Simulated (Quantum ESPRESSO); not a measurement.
The system is HPtBr3.

```
H Pt Br
1.0
     4.68425    0.00000    0.00000
     0.00000    4.68425    0.00000
     0.00000    0.00000    4.68425
H Pt Br
1 1 3
Cartesian
  2.3421 2.3421 2.3421
  0.0000 0.0000 0.0000
  2.3421 2.3421 0.0000
  0.0000 2.3421 2.3421
  2.3421 0.0000 2.3421
```

The cell was built by a generator and needn't be a form met in nature.

| Quantity | Value |
| --- | --- |
| Program | Quantum ESPRESSO 7.5 |
| Task | relaxation of cell and atoms |
| Functional | PBEsol |
| Potentials or basis | SPMS 1.0 PBE |
| Cutoff | 952 eV |
| Density cutoff | 3810 eV |
| k mesh | 3 × 3 × 3 |
| Occupations | fermi-dirac, width 0.1 eV |
| Spin | no spin polarisation |

At the start: pressure -4.8 GPa; volume 20.56 Å³/atom.

Task: Where does the relaxation end?

Result: Over 9 steps the energy falls by 38.7 meV/atom and the volume is 18.31 Å³/atom (-10.9 %); space group Pm-3m (No. 221, to 0.05 Å).

The path:
```csv
step,energy change (eV),largest force (eV/Å),pressure (GPa),volume (Å³)
1,0.0000,0.0000,-4.85,102.78
2,-0.0114,0.0000,-4.73,102.40
3,-0.0331,0.0000,-4.51,101.65
4,-0.0626,0.0000,-4.16,100.56
5,-0.0966,0.0000,-3.67,99.17
6,-0.1309,0.0000,-3.05,97.53
7,-0.1612,0.0000,-2.27,95.70
8,-0.1832,0.0000,-1.35,93.76
9,-0.1936,0.0000,-0.17,91.57
```

Final structure:
```
H Pt Br
1.0
     4.50724    0.00000    0.00000
     0.00000    4.50724    0.00000
     0.00000    0.00000    4.50724
H Pt Br
1 1 3
Direct
  0.50000 0.50000 0.50000
  0.00000 0.00000 0.00000
  0.50000 0.50000 0.00000
  0.00000 0.50000 0.50000
  0.50000 0.00000 0.50000
```

Caveat: the k mesh is coarse (spacing up to 0.45 Å⁻¹), so the values aren't converged; the potentials were made for another functional, which shifts forces and pressure.

The PBEsol cell relaxation behind this (5 atoms in its input) took 71 s (wall time) on one thread of Intel Xeon 6975P-C (Granite Rapids). The host was shared, so the time is rough.
